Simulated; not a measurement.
**zincblende-structured HgP**

Level of theory: DFT, r²SCAN, scalar-relativistic, no spin polarisation; plane waves to 500 eV with PAW datasets, Γ-centred 10×10×10 mesh, 0.05 eV Gaussian smearing. The datasets are the program's generated set soft_2.

```yaml
crystal:
  lattice:
    - [0.00000, 2.91155, 2.91155]
    - [2.91155, 0.00000, 2.91155]
    - [2.91155, 2.91155, 0.00000]
  atoms:
    - { symbol: Hg, position: [0.00000, 0.00000, 0.00000] }
    - { symbol: P, position: [0.25000, 0.25000, 0.25000] }
```

The cell came from substitution into a structure type; no database entry of this phase was matched, which doesn't show that none exists.

The run above is the reference. The same cell was run again with other input settings; several of them aren't fit for production, so the rows show the settings' effect and aren't properties of the material.

| keys changed | outcome | ΔE (meV/atom) | P (GPa) | gap on the mesh (eV) | cell moment (μB) | largest force component (eV/Å) | SCF iterations | rough core-seconds | new warnings |
| --- | --- | --- | --- | --- | --- | --- | --- | --- | --- |
| none (reference) | converged | 0.0 | 0.0 | metal | – | 0.000 | – | – | – |
| basis.xc_grid: 2; hamiltonian.pseudopotentials: {"kind": "nc"} | converged | – | -0.1 | metal | – | 0.000 | 6 | 12 | cutoff below recommended |
| scf.occupations.method: "gaussian" → "methfessel_paxton"; scf.occupations.width: 0.05 → 0.001; basis.ecutwfc: 500 → "700 eV" | converged | -1.4 | 0.0 | metal | – | 0.000 | 9 | 16 | – |
| hamiltonian.dispersion: "d3bjatm"; scf.eigensolver.kind: "davidson"; basis.precision: "f64" | converged | – | -0.8 | metal | – | 0.000 | 6 | 14 | – |
| scf.occupations.method: "gaussian" → "fermi_dirac"; scf.occupations.width: 0.05 → 0.1 | converged | 0.1 | 0.1 | metal | – | 0.000 | 7 | 13 | – |
| scf.mixing.preconditioner: "local_kerker"; scf.lower_state_search: "off" | converged | 0.0 | 0.0 | metal | – | 0.000 | 6 | 9 | – |
| scf.n_extra_bands: 1 | converged | 0.0 | 0.0 | metal | – | 0.000 | 7 | 8 | – |

These changes also left energy (to 0.1 meV/atom), pressure, gap, moment and forces as in the reference: scf.eigensolver.kind: "davidson"; basis.precision: "f64" | scf.algorithm: "direct_min"; scf.convergence.dr2_threshold: 1e-06.

ΔE is the energy with the smearing extrapolated to zero. It is left out where the change alters the Hamiltonian or the spin treatment. The varied runs start from atomic densities (corrected by the program's trained start where that serves), with the default search for lower states unless a row changes it.

Task: What happens with these changes: scf.convergence.dr2_threshold: 1e-06; hamiltonian.dispersion: "d3bjatm"?

Result: outcome converged, P (GPa) -0.8, gap on the mesh (eV) metal, largest force component (eV/Å) 0.000, SCF iterations 6, rough core-seconds 13, new warnings force scf threshold loose; stress scf threshold loose.

Other pseudopotential files need their own cutoff; where it is too low, pressure and moments show the cutoff and not the files.

The pair part of a dispersion correction pulls inward (a three-body part mostly pushes out), and in metals and ionic crystals with large ions it often overbinds.

Of the reference: For elements this heavy, spin–orbit coupling would shift levels and gaps; it isn't included here. The cell is a metal with an odd number of electrons, and spin polarisation wasn't tried.

Hardware for the timed runs behind this: 2 threads of Arm Neoverse V2. The hosts were shared, and the program was a development build.
